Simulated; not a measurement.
**LiLaO2: a single-point run**

Wanted: a converged single-point run for LiLaO2, and a check of what comes out. The structure is shown as the input types it. The cell is built on a prototype (ordering on rocksalt) and needn't be the phase found in nature.

Computed with an electronic-structure code (density functional or hybrid calculation with the settings of its input, plane waves (as first typed), unless a step's input says otherwise).

3 further runs of the same task are left out: 1 for a known fault of the program, 2 that didn't finish.

## (1) Starting point

It takes space group P4/mmm (No. 123, tetragonal). The conventional cell has a = 3.557 Å, b = 3.557 Å, c = 4.592 Å, α = 90.00°, β = 90.00°, γ = 90.00°. Li (site symmetry 4/mmm) has 6 O at 2.30 to 2.52 Å as nearest neighbours. Around O (site symmetry 4/mmm) lie 2 Li at 2.30 Å and 4 La at 2.52 Å. Around La (site symmetry 4/mmm) lie 6 O at 2.30 to 2.52 Å. O (site symmetry 4/mmm) has 2 La at 2.30 Å and 4 Li at 2.52 Å as nearest neighbours.

Structure file:

```
CELL_PARAMETERS angstrom
3.55728 0.00000 0.00000
0.00000 3.55728 0.00000
0.00000 0.00000 4.59249
ATOMIC_POSITIONS crystal
Li 0.00000 0.00000 0.00000
O 0.00000 0.00000 0.50000
La 0.50000 0.50000 0.50000
O 0.50000 0.50000 0.00000
```

## (2) Running it

The input, input.yaml:

```yaml
crystal:
  lattice:
    - [3.5572751326, 0.0, 0.0]
    - [0.0, 3.5572751326, 0.0]
    - [0.0, 0.0, 4.5924944311]
  atoms:
    - { symbol: Li, position: [0.0, 0.0, 0.0] }
    - { symbol: O, position: [0.0, 0.0, 0.5] }
    - { symbol: La, position: [0.5, 0.5, 0.5] }
    - { symbol: O, position: [0.5, 0.5, 0.0] }
kpoints:
  mp_grid: { grid: [6, 6, 4] }
hamiltonian:
  xc: r2scan
scf:
  occupations: { method: fixed }
  n_extra_bands: 5
  max_iter: 81
output:
  forces: true
  stress: true
  eigenvalues: true
basis:
  ecutwfc: 160
```

Launch:

```sh
> dft run input.yaml --threads 4 --pin off --max-ram 3686MiB --backend cpu --events-out ev --progress --plain --runs-dir out
```

What happens when this is run?

The program finished normally, with warnings (cutoff below recommended, metallic iterate). Its log warns: «basis.ecutwfc = 160 eV is below the records' recommended 500 eV ...»

Look at the input: basis.ecutwfc is 160. The cutoff lies far under what these potentials need. The potentials' recommended cutoff is 500 eV.

The test: delete basis.ecutwfc (the default then holds).

Cost: of two timed runs behind this (inputs of 4 atoms), the shorter needed 0.74 s of wall time and the longer 1.9 s, on 4 threads (processor not recorded). Of these: r2SCAN single point, 1.9 s. The program was a development build.
